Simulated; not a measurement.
The guess for Al2GaN3 was proposed by analogy with related compounds (Imm2, No. 44). Its size is a guess.

```cif
data_structure
_symmetry_space_group_name_H-M 'P 1'
_symmetry_Int_Tables_number 1
_cell_length_a 5.5314
_cell_length_b 5.5314
_cell_length_c 5.5314
_cell_angle_alpha 146.447
_cell_angle_beta 60.026
_cell_angle_gamma 131.776
_cell_volume 69.12
loop_
_atom_site_label
_atom_site_type_symbol
_atom_site_fract_x
_atom_site_fract_y
_atom_site_fract_z
_atom_site_occupancy
Al1 Al 0.66667 0.00000 0.66667 1
Al2 Al 0.33333 0.00000 0.33333 1
Ga1 Ga 0.00000 0.00000 0.00000 1
N1 N 0.08333 0.25000 0.83333 1
N2 N 0.41667 0.25000 0.16667 1
N3 N 0.75000 0.25000 0.50000 1
```

Method: DFT PBE, scalar-relativistic, plane waves, PAW. Cutoff 420 eV, Gaussian smearing, Γ-centred meshes. Cell and atoms relax first on a coarse mesh, the cell is then made exact in the group found at 0.06 to 0.08 Å, and last on a converged mesh; the steps can't lower the symmetry of their start. No spin polarisation.

A guess keeps its type if space group and coordination stay and the shape of the cell changes little (axis ratios within about 15 %, angles within 6°); the volume may change.

Question: Does this structure survive the relaxation?

Answer: It keeps its type. The symmetry stays Imm2 (No. 44). The volume per atom shrinks by 4.3 %, from 11.5 to 11.0 Å³. The shortest distance goes from 1.96 Å (Al–N and Ga–N) to 1.90 Å (Al–N). Counting neighbours within 15 % of an atom's shortest distance, the start has Al 4, Ga 4, N 4 and the end Al 4, Ga 4, N 4.

The last run used a 10×10×10 mesh for its 6-atom cell and Gaussian smearing of 0.02 eV. A structure relaxed within its symmetry needn't be a true minimum. Another cell of the same search, in Cmc2_1, lies 14 meV/atom lower, so this cell isn't the stable form at this level.

Time and hardware: 3 of the runs behind this (PBE cell relaxation; inputs of 6 to 12 atoms) took 40 s to 4 min of wall time each, on one thread of Arm Neoverse N1. Launch command: `dft run input.yaml --threads 1 --pin off --max-ram 2560MiB --backend cpu --events-out ev --progress --plain --runs-dir out`. The hosts were shared with other jobs. The program was a development build.
